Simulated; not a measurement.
All numbers below come from DFT PBE, scalar-relativistic, plane waves, PAW. Settings: cutoff 420 eV, Γ-centred meshes spaced at most about 0.3 Å⁻¹, and about 0.25 Å⁻¹ or finer for metals (2π included), Gaussian smearing. No spin polarisation.

All energies are static (0 K, no zero-point motion).

Two relaxed structures of Ir5Ru:

A. Space group P-3m1 (No. 164), trigonal, a = 2.727 Å, c = 13.389 Å. Around Ru lie 6 Ir at 2.70 Å and 6 Ru at 2.73 Å; around Ir on a site of symmetry 3m lie 12 Ir at 2.73–2.76 Å; Ir on a second site of symmetry 3m has 3 Ru at 2.70 Å and 9 Ir at 2.73–2.76 Å; around Ir on a site of symmetry -3m lie 12 Ir at 2.73 Å.

B. Space group P4/mmm (No. 123), tetragonal, a = 2.729 Å, c = 11.579 Å. Around Ru lie 8 Ir at 2.71 Å and 4 Ru at 2.73 Å; around Ir on a site of symmetry 4mm lie 4 Ru at 2.71 Å and 8 Ir at 2.73–2.75 Å; Ir on a second site of symmetry 4mm has 12 Ir at 2.73–2.75 Å; Ir on a site of symmetry 4/mmm is surrounded by 12 Ir at 2.73 Å.

Question: Which arrangement of the elements on these sites is preferred, and by what margin?

Answer: They are level within the accuracy (2 meV/atom apart, with B the lower in these runs). The two share one framework of sites and differ in which element sits where. A has Ru and Ir ordered on fcc sites, space group P-3m1 (No. 164), 14.4 Å³/atom and no gap on its mesh; B has Ru and Ir ordered on fcc sites, space group P4/mmm (No. 123), 14.4 Å³/atom and no gap. Counting all near atoms (those within 1.25 times the shortest distance at each site), A and B both have Ru 12, Ir 12. Both come from invented guesses. Checks on B: no imaginary mode at Γ (other wave vectors untested).

The k mesh leaves some 4 meV/atom of noise in the energy of each metallic cell. These runs have no spin–orbit coupling, which can matter for Ir. Cells relaxed within their symmetry can be saddle points.
